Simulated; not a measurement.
A trial form of Sb2TeO5

These are results of DFT PBE, scalar-relativistic, plane waves, PAW, not measurements. Cutoff 420 eV, Gaussian smearing, Γ-centred meshes. Cell and atoms relax first on a coarse mesh, the cell is then made exact in the group found at 0.06 to 0.08 Å, and last on a converged mesh; the steps can't lower the symmetry of their start. No spin polarisation.

Recipe of this trial structure of Sb2TeO5: species swapped into a database cell of Bi2CO5 (Fmm2, No. 42), with Sb on the Bi sites and Te on the C sites. The dimensions are guesses.

```yaml
crystal:
  lattice:
    - [0.00000, 7.38325, 2.91148]
    - [2.86327, 0.00000, 2.91148]
    - [2.86327, 7.38325, 0.00000]
  atoms:
    - { symbol: Sb, position: [0.16625, 0.84348, 0.15652] }
    - { symbol: Sb, position: [0.84348, 0.16625, 0.83375] }
    - { symbol: Te, position: [0.54762, 0.54762, 0.45238] }
    - { symbol: O, position: [0.78102, 0.78102, 0.21898] }
    - { symbol: O, position: [0.35575, 0.51824, 0.48176] }
    - { symbol: O, position: [0.25279, 0.25279, 0.24721] }
    - { symbol: O, position: [0.51824, 0.35575, 0.64425] }
    - { symbol: O, position: [0.75279, 0.75279, 0.74721] }
```

Formation energies are uncorrected and refer to the elements' standard structures at the same level (O₂ as a molecule).

Question: What does it relax into?

Answer: The symmetry stays Fmm2 (No. 42). The volume per atom grows by 21.3 %, from 15.4 to 18.7 Å³. The shortest distance goes from 1.36 Å (Te–O) to 1.85 Å (Te–O). The end is written in a standard setting, so origin, axes and order of atoms can differ from the start's. Conventional cell: a = 5.488 Å, b = 17.643 Å, c = 6.171 Å. Sb has 3 O at 2.01–2.08 Å; around Te lie 1 O at 1.85 Å and 2 O at 2.05 Å; O on a site of symmetry mm2 is surrounded by 1 Te at 1.85 Å; O on a site of symmetry m has 1 Te at 2.05 Å and 1 Sb at 2.08 Å; around O on a site of symmetry 2 lie 2 Sb at 2.01 Å.

```cif
data_structure
_symmetry_space_group_name_H-M 'Fmm2'
_symmetry_Int_Tables_number 42
_cell_length_a 5.4878
_cell_length_b 17.6431
_cell_length_c 6.1713
_cell_angle_alpha 90.000
_cell_angle_beta 90.000
_cell_angle_gamma 90.000
_cell_volume 597.52
loop_
_atom_site_label
_atom_site_type_symbol
_atom_site_symmetry_multiplicity
_atom_site_Wyckoff_symbol
_atom_site_fract_x
_atom_site_fract_y
_atom_site_fract_z
_atom_site_occupancy
Sb1 Sb 8 c 0.00000 0.18251 0.12798 1
Te1 Te 4 a 0.50000 0.00000 0.90777 1
O1 O 4 a 0.50000 0.00000 0.20803 1
O2 O 8 c 0.00000 0.38399 0.90699 1
O3 O 8 b 0.25000 0.25000 0.26610 1
```

Question: Give its energy and gap.

Answer: The formation energy is −0.951 eV/atom and the gap on the 10×10×10 mesh of the 8-atom cell is 0.35 eV.

The last run used Gaussian smearing of 0.02 eV. No dispersion correction is applied, so the spacing and binding between layers, chains or molecules are poorly described. These runs have no spin–orbit coupling, which can matter for Sb and Te. Kohn–Sham gaps at this level usually fall short of measured ones. The missing spin–orbit coupling can work the other way here. The reference form of Te is held partly by dispersion forces, which this level lacks. Small gaps are read on the mesh alone, and bands can cross between its points. A structure relaxed within its symmetry needn't be a true minimum. Another cell of the same search, in Cmcm, lies 145 meV/atom lower, so this cell isn't the stable form at this level.

Cost: 3 of the runs behind this (PBE cell relaxation; inputs of 8 to 16 atoms) needed 55 s to 15 min of wall time each, on one thread of Intel Xeon 6975P-C (Granite Rapids). Launch command: `dft run input.yaml --threads 1 --pin off --max-ram 2560MiB --backend cpu --events-out ev --progress --plain --runs-dir out`. The hosts were shared, so the times are rough. The program was a development build.
